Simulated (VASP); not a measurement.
# Mn3B4 (P6_3/mmc) in VASP: phonons with PBE

Aim: the phonons of Mn3B4 with PBE.

All numbers are computed with VASP 6.6.1; they aren't measurements. Logs are shortened: lines on timing, memory, paths and dates and some standing lists are left out, and cuts for length are marked.

### 1 The structure

The structure is hexagonal, space group P6_3/mmc (No. 194). Conventional cell: a = 2.967 Å, b = 2.967 Å, c = 15.231 Å, α = 90.00°, β = 90.00°, γ = 120.00°. Mn (site symmetry -6m2) is surrounded by 12 B at 2.27 to 2.28 Å. Mn (site symmetry 3m) has 6 B at 2.14 Å as nearest neighbours. B (site symmetry 3m) has 3 B at 1.71 Å as nearest neighbours. Around B (site symmetry 3m) lie 3 B at 1.71 Å.

The cell was built by a generator and needn't be a form met in nature.

### 2 Phonons, PBE, collinear spin, ferromagnetic start

Contents of POSCAR:

```
Mn3B4
1.0
    2.9674400000      0.0000000000      0.0000000000
   -1.4837200000      2.5698800000      0.0000000000
    0.0000000000      0.0000000000     15.2313100000
Mn B
6 8
Direct
    0.3333330000      0.6666650000      0.2500000000
    0.3333330000      0.6666650000      0.0678120000
    0.3333330000      0.6666650000      0.4321870000
    0.6666670000      0.3333350000      0.5678120000
    0.6666670000      0.3333350000      0.7500000000
    0.6666670000      0.3333350000      0.9321880000
    0.0000000000      0.0000000000      0.3480840000
    0.6666670000      0.3333350000      0.3484040000
    0.0000000000      0.0000000000      0.1519170000
    0.6666670000      0.3333350000      0.1515960000
    0.0000000000      0.0000000000      0.6519160000
    0.3333330000      0.6666650000      0.6515950000
    0.0000000000      0.0000000000      0.8480830000
    0.3333330000      0.6666650000      0.8484040000
```

Contents of INCAR.step1:

```
ALGO = Normal
EDIFF = 1E-8
EDIFFG = -0.002
ENCUT = 520
GGA = PE
IBRION = 2
ISIF = 3
ISMEAR = 0
ISPIN = 2
KPAR = 8
LASPH = T
LCHARG = F
LMAXMIX = 4
LORBIT = 11
LREAL = F
LWAVE = F
MAGMOM = 1.85 1.53 1.53 1.53 1.85 1.53 -0.05 -0.06 -0.05 -0.06 -0.05 -0.06 -0.05 -0.06
NELM = 100
NSW = 40
PREC = Accurate
SIGMA = 0.1
```

Contents of INCAR.step2:

```
ALGO = Normal
EDIFF = 1E-8
ENCUT = 520
GGA = PE
IBRION = 6
ISIF = 2
ISMEAR = 0
ISPIN = 2
KPAR = 8
LASPH = T
LCHARG = F
LMAXMIX = 4
LORBIT = 11
LREAL = F
LWAVE = F
MAGMOM = 1.85 1.53 1.53 1.53 1.85 1.53 -0.05 -0.06 -0.05 -0.06 -0.05 -0.06 -0.05 -0.06
NELM = 100
NFREE = 2
NSW = 1
POTIM = 0.015
PREC = Accurate
SIGMA = 0.1
```

Contents of KPOINTS:

```
k-points
0
Gamma
  8 8 2
```

Potentials or basis: VASP PAW PBE potentials, release 64 (Mn_pv, B).

Run with:

```sh
$ cat potpaw_PBE.64/Mn_pv/POTCAR potpaw_PBE.64/B/POTCAR > POTCAR
$ cp INCAR.step1 INCAR
$ mpirun -np 8 vasp_std > vasp.out
$ cp CONTCAR POSCAR
$ cp INCAR.step2 INCAR
$ mpirun -np 8 vasp_std > vasp.out
```

OUTCAR:

```text
EDIFF = 1E-8
   ENCUT = 520
   GGA = PE
   IBRION = 6
   ISIF = 2
   ISMEAR = 0
   ISPIN = 2
   LASPH = T
   LORBIT = 11
   LREAL = F
   NELM = 100
   NFREE = 2
   NSW = 1
   POTIM = 0.015
   PREC = Accurate

 ion  position               nearest neighbor table
   1  0.333  0.667  0.250-   9 2.27   9 2.27   9 2.27   7 2.27   7 2.27   7 2.27   8 2.28  10 2.28
                             8 2.28  10 2.28   8 2.28  10 2.28   3 2.77   2 2.77
   2  0.333  0.667  0.068-  10 2.14  10 2.14  10 2.14   9 2.14   9 2.14   9 2.14   6 2.68   6 2.68
                             6 2.68   1 2.77
   3  0.333  0.667  0.432-   8 2.14   8 2.14   8 2.14   7 2.14   7 2.14   7 2.14   4 2.68   4 2.68
                             4 2.69   1 2.77
   4  0.667  0.333  0.568-  12 2.14  12 2.14  12 2.14  11 2.14  11 2.14  11 2.14   3 2.68   3 2.68
                             3 2.69   5 2.77
   5  0.667  0.333  0.750-  13 2.27  13 2.27  13 2.27  11 2.27  11 2.27  11 2.27  14 2.28  14 2.28
                            12 2.28  14 2.28  12 2.28  12 2.28   4 2.77   6 2.77
   6  0.667  0.333  0.932-  14 2.14  14 2.14  14 2.14  13 2.14  13 2.14  13 2.14   2 2.68   2 2.68
                             2 2.68   5 2.77
   7  0.000  0.000  0.348-   8 1.71   8 1.71   8 1.71   3 2.14   3 2.14   3 2.14   1 2.27   1 2.27
                             1 2.27
   8  0.667  0.333  0.348-   7 1.71   7 1.71   7 1.71   3 2.14   3 2.14   3 2.14   1 2.28   1 2.28
                             1 2.28
   9  0.000  0.000  0.152-  10 1.71  10 1.71  10 1.71   2 2.14   2 2.14   2 2.14   1 2.27   1 2.27
                             1 2.27
  10  0.667  0.333  0.152-   9 1.71   9 1.71   9 1.71   2 2.14   2 2.14   2 2.14   1 2.28   1 2.28
                             1 2.28
  11  0.000  0.000  0.652-  12 1.71  12 1.71  12 1.71   4 2.14   4 2.14   4 2.14   5 2.27   5 2.27
                             5 2.27
  12  0.333  0.667  0.652-  11 1.71  11 1.71  11 1.71   4 2.14   4 2.14   4 2.14   5 2.28   5 2.28
                             5 2.28
  13  0.000  0.000  0.848-  14 1.71  14 1.71  14 1.71   6 2.14   6 2.14   6 2.14   5 2.27   5 2.27
                             5 2.27
  14  0.333  0.667  0.848-  13 1.71  13 1.71  13 1.71   6 2.14   6 2.14   6 2.14   5 2.28   5 2.28
                             5 2.28

  LATTYP: Found a hexagonal cell.
 ALAT       =     2.9700783415
 C/A-ratio  =     5.1209786360

[... 3126 lines left out ...]

  FORCE on cell =-STRESS in cart. coord.  units (eV):
  Direction    XX          YY          ZZ          XY          YZ          ZX
  --------------------------------------------------------------------------------------
  -------------------------------------------------------------------------------------
  Total       -0.0367561     -0.0367561     -0.0057088      0.0000000      0.0000000      0.0000000
  in kB       -0.5068185     -0.5068191     -0.0787172      0.0000000      0.0000000      0.0000000
  external PRESSURE =      -0.3641182 kB  Pullay stress =       0.0000000 kB
[... 29 lines left out ...]
  FREE ENERGIE OF THE ION-ELECTRON SYSTEM (eV)
  ---------------------------------------------------
  free  energy   TOTEN  =      -111.3723384406 eV

  energy  without entropy=     -111.3430723126  energy(sigma->0) =     -111.35770538

 INTERNAL STRAIN TENSORS FROM DISPLACED ATOMS
 ============================================

 INTERNAL STRAIN TENSOR FOR ION    1 for displacements in x,y,z  (eV/Angst):
          X           Y           Z          XY          YZ          ZX
  --------------------------------------------------------------------------------
  x     0.00000     0.00000     0.00000     0.03823     0.00000     0.00000
  y     0.03823    -0.03823     0.00000     0.00000     0.00000     0.00000
  z     0.00000     0.00000     0.00000     0.00000     0.00000     0.00000
[... 8 lines left out ...]
 INTERNAL STRAIN TENSOR FOR ION   14 for displacements in x,y,z  (eV/Angst):
          X           Y           Z          XY          YZ          ZX
  --------------------------------------------------------------------------------
  x     0.00000     0.00000     0.00000     5.49595     0.00000     2.11365
  y     5.49595    -5.49596    -0.00000     0.00000     2.11362     0.00000
  z     2.61794     2.61794     0.14695     0.00000    -0.00000     0.00000

 Eigenvectors and eigenvalues of the dynamical matrix
   1 f  =   28.309944 THz   177.876625 2PiTHz  944.318090 cm-1   117.080469 meV
   2 f  =   28.309927 THz   177.876516 2PiTHz  944.317510 cm-1   117.080397 meV
   3 f  =   28.256592 THz   177.541405 2PiTHz  942.538463 cm-1   116.859823 meV
   4 f  =   28.256575 THz   177.541296 2PiTHz  942.537884 cm-1   116.859751 meV
   5 f  =   28.052641 THz   176.259940 2PiTHz  935.735371 cm-1   116.016348 meV
   6 f  =   28.052623 THz   176.259831 2PiTHz  935.734796 cm-1   116.016276 meV
[... 31 lines left out ...]
  38 f  =    1.728759 THz    10.862112 2PiTHz   57.665187 cm-1     7.149569 meV
  39 f  =    1.728758 THz    10.862105 2PiTHz   57.665151 cm-1     7.149564 meV
  40 f/i=    0.007969 THz     0.050073 2PiTHz    0.265828 cm-1     0.032958 meV
  41 f/i=    0.009097 THz     0.057159 2PiTHz    0.303449 cm-1     0.037623 meV
  42 f/i=    0.009097 THz     0.057159 2PiTHz    0.303449 cm-1     0.037623 meV

 ELASTIC MODULI CONTR FROM IONIC RELAXATION (kBar)
 Direction    XX          YY          ZZ          XY          YZ          ZX
 --------------------------------------------------------------------------------
 XX        -349.3935   -127.3046   -130.9149      0.0000      0.0000      0.0000
 YY        -127.3046   -349.3944   -130.9150     -0.0000     -0.0000     -0.0000
 ZZ        -130.9149   -130.9150    -88.8166      0.0000     -0.0000     -0.0000
 XY           0.0000     -0.0000      0.0000   -111.0447     -0.0000      0.0000
 YZ          -0.0000     -0.0000     -0.0000     -0.0000   -690.0989     -0.0000
 ZX           0.0000     -0.0000     -0.0000      0.0000     -0.0000   -690.0797
 --------------------------------------------------------------------------------

 total charge

# of ion       s       p       d       tot
------------------------------------------
    1        0.283   6.357   5.299  11.939
    2        0.319   6.351   5.234  11.904
    3        0.319   6.351   5.234  11.904
    4        0.319   6.351   5.234  11.904
    5        0.283   6.357   5.299  11.939
    6        0.319   6.351   5.234  11.904
    7        0.696   1.358   0.000   2.054
    8        0.694   1.361   0.000   2.055
    9        0.696   1.358   0.000   2.054
   10        0.694   1.361   0.000   2.055
   11        0.696   1.358   0.000   2.054
   12        0.694   1.361   0.000   2.055
   13        0.696   1.358   0.000   2.054
   14        0.694   1.361   0.000   2.055
--------------------------------------------------
tot          7.403  48.993  31.533  87.929

 magnetization (x)

# of ion       s       p       d       tot
------------------------------------------
    1        0.008   0.010   1.825   1.843
    2        0.004  -0.005   1.551   1.550
    3        0.004  -0.005   1.551   1.550
    4        0.004  -0.005   1.551   1.550
    5        0.008   0.010   1.825   1.843
    6        0.004  -0.005   1.551   1.550
    7       -0.012  -0.042   0.000  -0.053
    8       -0.012  -0.045   0.000  -0.057
    9       -0.012  -0.042   0.000  -0.053
   10       -0.012  -0.045   0.000  -0.057
   11       -0.012  -0.042   0.000  -0.053
   12       -0.012  -0.045   0.000  -0.057
   13       -0.012  -0.042   0.000  -0.053
   14       -0.012  -0.045   0.000  -0.057
--------------------------------------------------
tot         -0.063  -0.347   9.855   9.445
```

OUTCAR.step1:

```text
EDIFF = 1E-8
   EDIFFG = -0.002
   ENCUT = 520
   GGA = PE
   IBRION = 2
   ISIF = 3
   ISMEAR = 0
[... 3281 lines left out ...]

# of ion       s       p       d       tot
------------------------------------------
    1        0.008   0.010   1.830   1.848
    2        0.004  -0.005   1.549   1.548
    3        0.004  -0.005   1.549   1.548
    4        0.004  -0.005   1.549   1.548
    5        0.008   0.010   1.830   1.848
    6        0.004  -0.005   1.549   1.548
    7       -0.012  -0.042   0.000  -0.053
    8       -0.012  -0.045   0.000  -0.057
    9       -0.012  -0.042   0.000  -0.053
   10       -0.012  -0.045   0.000  -0.057
   11       -0.012  -0.042   0.000  -0.053
   12       -0.012  -0.045   0.000  -0.057
   13       -0.012  -0.042   0.000  -0.053
   14       -0.012  -0.045   0.000  -0.057
--------------------------------------------------
tot         -0.063  -0.347   9.857   9.448
```

It took 29 min on 8 MPI ranks of AMD EPYC 9R45 (Zen 5), shared host; peak memory 1.3 GiB.

What came out:

```
Net moment                                              : 9.31 μB per cell
Site moments                                            : Mn +1.84, +1.55; B -0.05, -0.06 μB
Valence electrons inside the program's atomic spheres   : Mn 11.94, 11.90; B 2.05, 2.06
Highest phonon frequency at Γ, LO-TO splitting left out : 944 cm⁻¹
```

Step by step:
```
step  energy change (eV)  largest force (eV/Å)  pressure (GPa)  volume (Å³)
   1              0.0000                0.0231            0.10       116.15
   2             -0.0004                0.0108           -0.10       116.24
   3             -0.0004                0.0077           -0.15       116.26
   4             -0.0004                0.0103            0.11       116.15
   5             -0.0005                0.0024            0.00       116.20
   6             -0.0005                0.0021           -0.01       116.20
   7             -0.0005                0.0008            0.00       116.20
```

Phonon frequencies in cm⁻¹ (negative: imaginary):
```csv
q point,frequencies
"(0.000, 0.000, 0.000)",0 0 0 58 58 110 110 135 135 148 148 180 180 185 185 250 268 283 393 430 440 440 462 464 464 464 464 467 467 470 470 471 489 500 935 935 936 936 943 943 944 944
```
